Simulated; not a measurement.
# Polymorphs of B2Sb3Os

Level of theory: DFT PBE, scalar-relativistic, plane waves, PAW. Settings: cutoff 420 eV, Γ-centred meshes spaced at most about 0.3 Å⁻¹, and about 0.25 Å⁻¹ or finer for metals (2π included), Gaussian smearing. Spin is collinear in cells that carry moments; the others ran without spin or lost their moments.

Formation energies are uncorrected and refer to the elements' standard structures at the same level.

Temperature and zero-point effects are left out. Larger cells and other orderings weren't all tried, so the list isn't exhaustive. Weakly bound directions are ill-defined at this level, which has no dispersion term (P4/mmm at 18.9 Å³/atom), and this can change margins and order among such cells. These runs have no spin–orbit coupling, which can matter for Os and Sb. Another magnetic order may lie lower.

Invented guesses were relaxed alike, and ends that match in structure, energy and magnetic state were merged. ΔE counts from the first row. Coordination counts Sb atoms around B and Os (those within 1.25 times the shortest such distance or 1.15 times the sum of covalent radii; a plus sign parts nearer from farther groups; the shortest distance is added where it is long for a bond; a slash parts the counts of unlike sites). The ends were matched against large subsets of the Crystallography Open Database and the Materials Project, so a missing match doesn't prove that a structure is unreported.

```csv
#,reached from,type and space group,atoms,Å³/atom,coordination,ΔE (meV/atom),gap on mesh (eV),moments,in databases
1,Hf2GaSb3 type (P-4m2),P-4m2 (No. 115),6,20.6,"B 3, Os 4",0,0.00,none,no match
2,random cell,P4/mmm (No. 123),6,17.6,"B 4/2+4, Os 12",277,0.00,none,no match
3,Al3Ni2Pt type (P4/mmm),P4/mmm (No. 123),6,18.9,"B 4, Os 8",303,0.00,none,no match
4,LaAl3Pd2 type (P6/mmm),P6/mmm (No. 191),6,18.6,"B 6, Os 12 from 3.6 Å",887,0.00,"parallel, 1.5 μB",no match
```

The lowest: Space group P-4m2 (No. 115), tetragonal, a = 4.049 Å, c = 7.535 Å. B is surrounded by 3 Sb at 2.26–2.31 Å and 2 Os at 2.31 Å; Sb on a site of symmetry 2mm is surrounded by 1 B at 2.26 Å and 4 Sb at 2.97 Å; around Sb on a site of symmetry -4m2 lie 4 B at 2.31 Å and 4 Os at 2.86 Å; Os is surrounded by 4 B at 2.31 Å and 4 Sb at 2.86 Å. Its energy over the elements is +0.74 eV/atom. A positive value: parting into the elements would lower its energy. An observed structure of this formula, if there is one, may be missing.

```
B Sb Os
1.0
     4.04855    0.00000    0.00000
     0.00000    4.04855    0.00000
     0.00000    0.00000    7.53457
B Sb Os
2 3 1
Direct
  0.50000 0.00000 0.85351
  0.00000 0.50000 0.14649
  0.50000 0.00000 0.55334
  0.00000 0.50000 0.44666
  0.00000 0.00000 0.00000
  0.50000 0.50000 0.00000
```

The second: Space group P4/mmm (No. 123), tetragonal, a = 4.889 Å, c = 4.429 Å. B on its first site is surrounded by 2 Sb at 2.21 Å and 4 Sb at 2.44 Å; B on its second site is surrounded by 2 Os at 2.21 Å and 4 Sb at 2.44 Å; around Sb on a site of symmetry mmm lie 4 B at 2.44 Å; Os is surrounded by 2 B at 2.21 Å and 12 Sb at 3.30–3.46 Å; 1 more site not described. The shortest distance is 2.26 Å (B–Sb) in the first and 2.21 Å (B–Os and B–Sb) in the second. The first holds Sb–Sb nets (shortest 2.97 Å); in the second the shortest Sb–Sb distance is 3.30 Å, near bonding range too. Cells relaxed within their symmetry can be saddle points.

```
B Sb Os
1.0
     4.88939    0.00000    0.00000
     0.00000    4.88939    0.00000
     0.00000    0.00000    4.42860
B Sb Os
2 3 1
Direct
  0.50000 0.50000 0.00000
  0.00000 0.00000 0.00000
  0.00000 0.50000 0.00000
  0.50000 0.00000 0.00000
  0.50000 0.50000 0.50000
  0.00000 0.00000 0.50000
```

Some structure types and database cells were kept out of the candidates from the start, so a known form may be missing.
